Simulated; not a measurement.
# ScTe (NiAs type): zero-pressure volume and bulk modulus with BLYP

One table from this session's results is given with a row withheld; the runs are named, their logs left out.

Computed with an electronic-structure code (DFT BLYP, scalar-relativistic, plane waves, PAW, unless a step's input says otherwise).

2 further runs of the same task are left out: 1 that didn't finish, 1 set aside as unsound or not needed. Runs told in other sessions of the task aren't counted.

## The system as given

The structure is hexagonal, space group P6_3/mmc (No. 194). The conventional cell has a = 4.073 Å, b = 4.073 Å, c = 6.899 Å, α = 90.00°, β = 90.00°, γ = 120.00°. Sc (site symmetry -3m) is surrounded by 6 Te at 2.92 Å. Around Te (site symmetry -6m2) lie 6 Sc at 2.92 Å.

Structure file:

```
CELL_PARAMETERS angstrom
4.07284 0.00000 0.00000
-2.03642 3.52718 0.00000
0.00000 0.00000 6.89857
ATOMIC_POSITIONS crystal
Sc 0.00000 0.00000 0.00000
Sc 0.00000 0.00000 0.50000
Te 0.33333 0.66667 0.25000
Te 0.66667 0.33333 0.75000
```

At PBE, an earlier run found 2.58 GPa for this cell of 24.776 Å³/atom (6×6×4 mesh), metallic.

Set-up of the first run:

File input.yaml:

```yaml
crystal:
  lattice:
    - [4.0728376197, 1.0e-10, 0.0]
    - [-2.03641881, 3.5271808441, 0.0]
    - [0.0, 0.0, 6.898574351]
  atoms:
    - { symbol: Sc, position: [0.0, 0.0, 0.0] }
    - { symbol: Sc, position: [0.0, 0.0, 0.5] }
    - { symbol: Te, position: [0.3333333333, 0.6666666667, 0.25] }
    - { symbol: Te, position: [0.6666666667, 0.3333333333, 0.75] }
basis:
  ecutwfc: 420
  ecutrho_ratio: 4
kpoints:
  mp_grid: { grid: [6, 6, 4] }
hamiltonian:
  xc: blyp
scf:
  occupations: { method: gaussian, width: 0.05 }
output:
  forces: true
  stress: true
  eigenvalues: true
relax:
  f_tol: 0.02
  max_steps: 40
  cell: { stress_tol: 0.2, fix: [volume] }
```

Launch:

```bash
$ dft run input.yaml --threads 4 --pin off --max-ram 8192MiB --backend cpu --events-out ev --progress --plain --runs-dir out
```

Among the steps run: At the given cell; Stepping to 25.854 Å³/atom; Stepping to 27.272 Å³/atom; Stepping to 27.320 Å³/atom; Volume × 0.98 of the new zero; Volume × 1.02 of the new zero; Volume × 0.96 of the new zero; Volume × 1.04 of the new zero.

One table of the session follows, with a row left open; its other results are not shown here.

It belongs to the step «Energy and pressure against volume». 

| volume (Å³/atom) | energy (meV/atom) | pressure (GPa) |
| --- | --- | --- |
| 26.227 | 8.04 | 2.44 |
| 26.773 | ? | ? |
| 27.320 | 0.00 | 0.03 |
| 27.866 | 1.67 | -0.99 |
| 28.412 | 6.64 | -1.90 |

**Question.** Estimate the row for volume (Å³/atom) = 26.773.

Worked estimate for «energy (meV/atom)». A straight line through the neighbours (26.227, 8.04) and (27.320, 0.00) gives 8.04 + (0.00 − 8.04) × (26.773 − 26.227) / (27.320 − 26.227) = 4.02; a parabola fitted to 3 rows on both sides gives 2.13.

The run gave: energy (meV/atom): 1.98; pressure (GPa): 1.17. In «energy (meV/atom)» the line misses by +2.04 and the parabola by +0.15.

Wall-clock times with 4 atoms in the input, where recorded: BLYP fixed-volume relaxation (8 runs), 3.1 to 6.1 s each; PBE fixed-volume relaxation, 7.3 s. They ran on 4 threads of Arm Neoverse V1. This isn't a like-for-like benchmark. The hosts were shared with other jobs. The program was a development build.
